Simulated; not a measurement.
Theory: DFT PBE, scalar-relativistic, plane waves, PAW. Cutoff 420 eV, Γ-centred meshes of about 0.25 Å⁻¹ or finer for metals and 0.3 Å⁻¹ for insulators (2π included), Gaussian smearing. No spin polarisation. Cell and atoms relax within the symmetry of the start, first on a coarse mesh.

One candidate of a structure search for Ca3As2 was a random cell (R-3c), with a guessed size:

```
Ca As
1.0
     3.79979    2.19381    4.75287
    -3.79979    2.19381    4.75287
     0.00000   -4.38762    4.75287
Ca As
6 4
Direct
  0.61167 0.88833 0.25000
  0.25000 0.61167 0.88833
  0.88833 0.25000 0.61167
  0.38833 0.11167 0.75000
  0.75000 0.38833 0.11167
  0.11167 0.75000 0.38833
  0.00000 0.00000 0.00000
  0.50000 0.50000 0.50000
  0.25000 0.25000 0.25000
  0.75000 0.75000 0.75000
```

Question: What does it relax into?

Answer: It goes from R-3c at 23.8 Å³/atom to R-3c at 31.0 Å³/atom. Conventional cell: a = 7.693 Å, c = 18.149 Å. Ca has 3 As at 2.85–2.88 Å; As on a site of symmetry -3 has 6 Ca at 2.85 Å; As on a site of symmetry 32 has 3 Ca at 2.88 Å.

```
CELL_PARAMETERS angstrom
3.84657 2.22082 6.04965
-3.84657 2.22082 6.04965
0.00000 -4.44164 6.04965
ATOMIC_POSITIONS crystal
Ca 0.62493 0.87507 0.25000
Ca 0.25000 0.62493 0.87507
Ca 0.87507 0.25000 0.62493
Ca 0.37507 0.12493 0.75000
Ca 0.75000 0.37507 0.12493
Ca 0.12493 0.75000 0.37507
As 0.00000 0.00000 0.00000
As 0.50000 0.50000 0.50000
As 0.25000 0.25000 0.25000
As 0.75000 0.75000 0.75000
```

Question: Compare it with the best structure found for Ca3As2 at this level.

Answer: It lies 127 meV/atom above the lowest cell, which is no proven ground state. That cell is of the anti-La2O3 (A sesquioxide) type. Space group P-3m1 (No. 164), trigonal, a = 4.810 Å, c = 7.165 Å. Ca on a site of symmetry -3m is surrounded by 6 As at 3.22 Å and 6 Ca at 3.69 Å; Ca on a site of symmetry 3m has 3 As at 2.89 Å, 1 As at 3.10 Å and 6 Ca at 3.61–3.69 Å; around As lie 3 Ca at 2.89 Å and 4 Ca at 3.10–3.22 Å. Counting As atoms around Ca (those within 1.25 times the shortest such distance or 1.15 times the sum of covalent radii; a slash parts the counts of unlike sites), the guess's end has Ca 3 and the lowest cell has Ca 4/6. The lowest cell has 28.7 Å³/atom and a gap of 1.26 eV on its mesh, against a gap of 0.74 eV for the guess's end.

Kohn–Sham gaps at this level usually fall short of measured ones. The guess's end is held by its symmetry and can be a saddle point. Some candidate types were left out of the draw beforehand, so a known form may be missing.

Time and hardware: 3 of the runs behind this (PBE cell relaxation; inputs of 5 to 10 atoms) took 3.3 to 12 min of wall time each, on one thread of Intel Xeon at 2.5 GHz (Skylake/Cascade Lake). Launch command: `dft run input.yaml --threads 1 --pin off --max-ram 2560MiB --backend cpu --events-out ev --progress --plain --runs-dir out`. The hosts were shared, so the times are rough. The program was a development build.
